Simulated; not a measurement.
# Relaxing iron (omega (AlB2-type))

These are results of DFT, r2SCAN, plane waves (500 eV) with PAW, scalar-relativistic, not measurements. (PAW data from PBE, frozen cores regenerated.)

k-point mesh 9×9×13, Fermi-Dirac smearing 0.1 eV, no spin polarisation. Cell and atoms relax.

Starting structure:

```
CELL_PARAMETERS angstrom
4.05246 0.00000 0.00000
-2.02623 3.50953 0.00000
0.00000 0.00000 2.48416
ATOMIC_POSITIONS crystal
Fe 0.00000 0.00000 0.00000
Fe 0.33333 0.66667 0.50000
Fe 0.66667 0.33333 0.50000
```

Question: The pressure at the start is -33.5 GPa. By how much does the volume change?

Answer: From 11.78 to 10.07 Å³ per atom, -14.5 %. The final cell has a = 3.816 Å, c = 2.396 Å (c/a = 0.628).

Question: How much energy does the relaxation gain?

Answer: 213.3 meV per atom.

Spin polarisation is off here; a magnetic state may lie lower.

Run time: the r2SCAN relaxation behind this (3 atoms in its input) took 2.9 min of wall time on one thread of Intel Xeon Platinum 8259CL (Skylake/Cascade Lake). The host was shared, so the time is rough. The program was a development build.
